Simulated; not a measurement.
**Ga (sc type): a single-point run**

Aim: a sound single-point run of Ga (sc type).

Computed with an electronic-structure code (DFT, PBEsol, PAW with the program's default frozen-core files, scalar-relativistic, unless a step's input says otherwise).

## (1) The starting structure

The structure is cubic, space group Pm-3m (No. 221). Conventional cell: a = 2.219 Å, b = 2.219 Å, c = 2.219 Å, α = 90.00°, β = 90.00°, γ = 90.00°. Ga (site symmetry m-3m) is surrounded by 6 Ga at 2.22 Å.

Coordinates:

```
CELL_PARAMETERS angstrom
2.21879 0.00000 0.00000
0.00000 2.21879 0.00000
0.00000 0.00000 2.21879
ATOMIC_POSITIONS crystal
Ga 0.00000 0.00000 0.00000
```

## (2) The calculation

Input file input.yaml:

```yaml
crystal:
  lattice:
    - [2.2187942943, 0.0, 0.0]
    - [0.0, 2.2187942943, 0.0]
    - [0.0, 0.0, 2.2187942943]
  atoms:
    - { symbol: Ga, position: [0.0, 0.0, 0.0] }
kpoints:
  mp_grid: { grid: [15, 15, 15] }
scf:
  occupations: { method: fermi_dirac, width: 0.1 }
  max_iter: 100
hamiltonian:
  xc: pbesol
  pseudopotentials: { kind: paw }
output:
  forces: true
  stress: true
  eigenvalues: true
  populations: true
magnetization:
  spin_polarized: true
  initial_magnetization: 1
```

The run is started by

```sh
$ dft run input.yaml --threads 1 --pin off --max-ram 2048MiB --backend cpu --events-out ev --progress --plain --runs-dir out
```

What happens when this is run?

The run converged and reported no error, with warnings (seeded moment not kept). It gives a pressure of 117 GPa, which is large; a structure far from rest gives such values too, whatever the setting.

In the input, magnetization.spin_polarized is true; magnetization.initial_magnetization is 1. A typed moment is only a start; here the run ends at the energy of the run without it (within 1 meV an atom), so the result stands.

No remedy is needed.

Time and hardware: of two timed runs behind this, the shorter needed 1.6 s of wall time and the longer 4.3 s, on one thread of Arm Neoverse V1. The hosts were shared, and the program was a development build.
